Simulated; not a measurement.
Level of theory: DFT PBE, scalar-relativistic, plane waves, PAW. Settings: cutoff 420 eV, Γ-centred meshes spaced at most about 0.3 Å⁻¹, and about 0.25 Å⁻¹ or finer for metals (2π included), Gaussian smearing. No spin polarisation.

Each guess is relaxed in cell and atoms at zero pressure, on a coarse mesh first where it starts far from rest and then on a converged one. The steps can't lower the symmetry of the start, but it can rise. Energies are static (0 K, no zero-point motion).

Two unrelaxed guesses for Zn3GeN:

A.

```
Zn Ge N
1.0
     4.16512    0.00000    0.00000
    -2.08256    3.60710    0.00000
     0.00000    0.00000    5.21151
Zn Ge N
3 1 1
Direct
  0.50000 0.00000 0.50000
  0.00000 0.50000 0.50000
  0.50000 0.50000 0.50000
  0.00000 0.00000 0.50000
  0.00000 0.00000 0.00000
```

B.

```
Zn Ge N
1.0
     3.86506    0.00000    0.00000
     0.00000    3.86506    0.00000
     0.00000    0.00000    4.02052
Zn Ge N
3 1 1
Direct
  0.00000 0.00000 0.50000
  0.50000 0.00000 0.00000
  0.00000 0.50000 0.00000
  0.00000 0.00000 0.00000
  0.50000 0.50000 0.50000
```

**Question.** Where do they end, and which end is lower?

**Answer.** A ends lower, by 0.73 eV/atom. A: P6/mmm at 15.7 Å³/atom → P6/mmm at 18.2 Å³/atom; B: P4/mmm at 12.0 Å³/atom → Pm-3m (antiperovskite type) at 20.5 Å³/atom. Counting Ge or N atoms around Zn (for each partner element, those within 1.25 times its shortest distance or 1.15 times the sum of covalent radii, where it is the nearest in units of that sum or under 1.3), the end of A and the end of B both have Zn 2. End of A. Conventional cell: a = 5.262 Å, c = 3.803 Å. Zn has 4 Zn at 2.63 Å and 2 Ge at 2.63 Å; Ge has 2 N at 1.90 Å and 6 Zn at 2.63 Å; around N lie 2 Ge at 1.90 Å. End of B. Conventional cell: a = 4.680 Å. Around Zn lie 2 Ge at 2.34 Å, 4 N at 3.31 Å and 8 Zn at 3.31 Å; Ge is surrounded by 6 Zn at 2.34 Å; around N lie 12 Zn at 3.31 Å (long contacts).

Ends held by symmetry can be saddle points. Neither end is the lowest form computed: that has space group P4mm (No. 99) and lies 0.46 eV/atom below the better end. Even the lowest of the cells shown lies +0.66 eV/atom against the elements. Some types were kept out of the candidates beforehand, so the set may lack a known form.
